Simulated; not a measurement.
**Two states of NiN2**

```
Ni N
1.0
     4.52857    0.00232   -0.00394
     0.00232    4.51717    0.00443
    -0.00271    0.00306    3.13103
Ni N
2 4
Cartesian
  4.4928 4.3991 0.0331
  2.2286 2.1369 1.5970
  1.3676 1.5091 0.0883
  0.9207 3.7621 1.6398
  3.1327 3.0960 0.0235
  3.6486 0.9200 1.6248
```

Single point with r2SCAN, with U_eff = 3.07 eV on Ni d (all-electron-ortho-atomic projectors). Cutoff 500 eV, PAW datasets, 4×4×6 (shifted by 0, 0.5, 0.5 steps) k mesh, fermi-dirac filling (width 0.1 eV).

State A: Ni1 up, Ni2 up, N3 up, N4 down, N5 down, N6 up (collinear spin). State B: Ni1 down, Ni2 down, N3 up, N4 up, N5 up, N6 up (collinear spin).

Task: Compare the two self-consistent states.

Result: State B is lower by 14.0 meV an atom at zero smearing; in free energy at this smearing B lies -13.5 meV an atom from A.

```tsv
state	free energy (meV/atom)	largest moment in a small sphere (μB)	net moment (μB/cell)	gap on mesh (eV)	pressure (GPa)	largest force (eV/Å)
A	13.5	0.99	0.05	metal	-16.0	2.95
B	0.0	1.06	3.95	metal	-12.2	2.63
```

Origin: a cell with some sites substituted, so it need not be a known compound. Caveats: another magnetic order, which this cell may not hold, can open a gap; the k mesh is coarse if the cell is a metal; atoms or cell far from equilibrium.

Of two timed runs behind this (inputs of 6 atoms), the shorter took 87 s of wall time and the longer 91 s, on one thread (processor not recorded). The program was a development build.
